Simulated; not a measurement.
A free-standing Janus 1T monolayer of TiOTe was relaxed with 4 functionals, cell and atoms free, the symmetry of the start kept (meshes: PBE 12×12×1, r2SCAN 12×12×1, PBEsol 12×12×1, LDA 12×12×1). Note: simulated data, non-magnetic, for a generated structure that need not be the stable one.

The PBEsol result:
```cif
data_structure
_symmetry_space_group_name_H-M 'P 1'
_symmetry_Int_Tables_number 1
_cell_length_a 3.2859
_cell_length_b 3.2859
_cell_length_c 29.9969
_cell_angle_alpha 90.000
_cell_angle_beta 90.000
_cell_angle_gamma 120.000
_cell_volume 280.48
loop_
_atom_site_label
_atom_site_type_symbol
_atom_site_fract_x
_atom_site_fract_y
_atom_site_fract_z
_atom_site_occupancy
Ti1 Ti 0.00000 0.00000 0.31524 1
O1 O 0.33333 0.66667 0.33668 1
Te1 Te 0.66667 0.33333 0.24818 1
```
The sheet repeats along a and b alone.

The sheet's in-plane cell has a = 3.286 Å, b = 3.286 Å (γ = 120.0°), and its outermost atoms lie 2.65 Å apart along the normal. Around Ti lie 3 O at 2.00 Å and 3 Te at 2.77 Å; around O lie 3 Ti at 2.00 Å; around Te lie 3 Ti at 2.77 Å and 6 Te at 3.29 Å.

Question: How does the cell change with r2SCAN?

Answer: a = 3.326 Å; the area differs by +2.5 % from PBEsol's. Ti has 3 O at 2.02 Å and 3 Te at 2.77 Å; O has 3 Ti at 2.02 Å; Te has 3 Ti at 2.77 Å.

Question: What lattice does LDA give?

Answer: a = 3.259 Å; the area differs by -1.6 % from PBEsol's. Ti has 3 O at 1.98 Å and 3 Te at 2.75 Å; O has 3 Ti at 1.98 Å; Te has 3 Ti at 2.75 Å and 6 Te at 3.26 Å.

Question: Held at the r2SCAN cell, what mean stress do LDA and PBE find, and does its sign point to their own minimum?

Answer: Yes. LDA -3.99 N/m, and its relaxed area is -4.0 % from r2SCAN's; PBE +0.61 N/m, and its relaxed area is +0.3 % from r2SCAN's. Compression counts positive, so a positive stress asks for a larger cell.

The cell is metallic with PBE, PBEsol, LDA, and these meshes limit the relaxed cells of a metal.

Wall time of the runs with 3 atoms in the input: LDA single point, 8.6 s; PBE band structure, 9.3 s; PBEsol relaxation, 26 s; LDA relaxation, 34 s; r2SCAN relaxation, 72 s; PBE relaxation, 84 s. They ran on 4 threads of Arm Neoverse N1. Launch command: `dft run input.yaml --threads 4 --pin off --max-ram 5529MiB --backend cpu --events-out ev --progress --plain --runs-dir out`. Each time covers all that its run computed. The hosts were shared with other jobs. The program was a development build.
